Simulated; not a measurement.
# Calculated ²⁷Al NMR of the central transition for AlH3O3

Cell: a Materials Project structure (computed, not necessarily an observed phase), ions relaxed with PBE at fixed cell.

Space group Pnma (No. 62); a = 5.0192, b = 7.0484, c = 5.0339 Å.

```
site  Wyckoff  site symmetry       x       y       z
  Al       4a             -1  0.0000  0.5000  0.0000
  H5       4c            .m.  0.2786  0.2500  0.2833
  H9       4b             -1  0.0000  0.0000  0.5000
 H13       4c            .m.  0.3484  0.2500  0.8527
 O17       4c            .m.  0.4512  0.2500  0.3765
 O21       8d              1  0.3383  0.0734  0.8484
```

One atom of each set is listed.

The numbers come from a DFT calculation (r2SCAN, plane waves and PAW, scalar-relativistic, 500 eV cutoff, Γ-centred 5×4×5 k-points, Fermi–Dirac smearing 0.02 eV).

²⁷Al has I = 5/2 and Q = 146.6 mb (Pyykkö 2018); at 7.05 T its Larmor frequency is ν₀ = 78.3 MHz. Only the quadrupole interaction is simulated: positions count from each site's isotropic chemical shift, and J coupling is left out, as are shift anisotropy and dipolar coupling, which fast spinning averages.

Question: Simulate the second-order pattern (fast magic-angle spinning, Gaussian broadening 0.1 kHz) of site Al (6 O at 1.88–2.00 Å).

Answer: The calculation gives C_Q = 4.78 MHz and η = 0.36, so ν_Q = 0.716 MHz and the centre of gravity lies at -23.3 ppm (-1.82 kHz).

offset (kHz), height and a bar:
```
   -4.652          0 
   -4.451          5 #
   -4.250          9 ###
   -4.049          9 ###
   -3.847          9 ###
   -3.646         10 ###
   -3.445         10 ###
   -3.244         29 #########
   -3.042         40 ############
   -2.841         47 ##############
   -2.640         68 ####################
   -2.438        100 ##############################
   -2.237         73 ######################
   -2.036         66 ####################
   -1.835         65 ###################
   -1.633         67 ####################
   -1.432         74 ######################
   -1.231         98 ##############################
   -1.030         88 ###########################
   -0.828         67 ####################
   -0.627         58 #################
   -0.426         52 ###############
   -0.225         17 #####
   -0.023          0
```

At this cell the r2SCAN pressure is -6 GPa, so with r2SCAN the cell would shrink if it were relaxed. The entry's cell may itself be off. The largest force is 0.4 eV/Å, so the atoms aren't at the calculated equilibrium and relaxing them would move these values. With these PAW files V_zz is typically within 2 to 3 % of all-electron values, but misses above 10 % occur on Al.

The run took 48 s of wall time (48 s of CPU time) and 0.91 GiB at its peak, on 1 thread of Arm Neoverse V2 (aarch64; 8 cores open to the job, memory cap 2.5 GiB, no GPU), a shared host with a load of 0.5 a core.
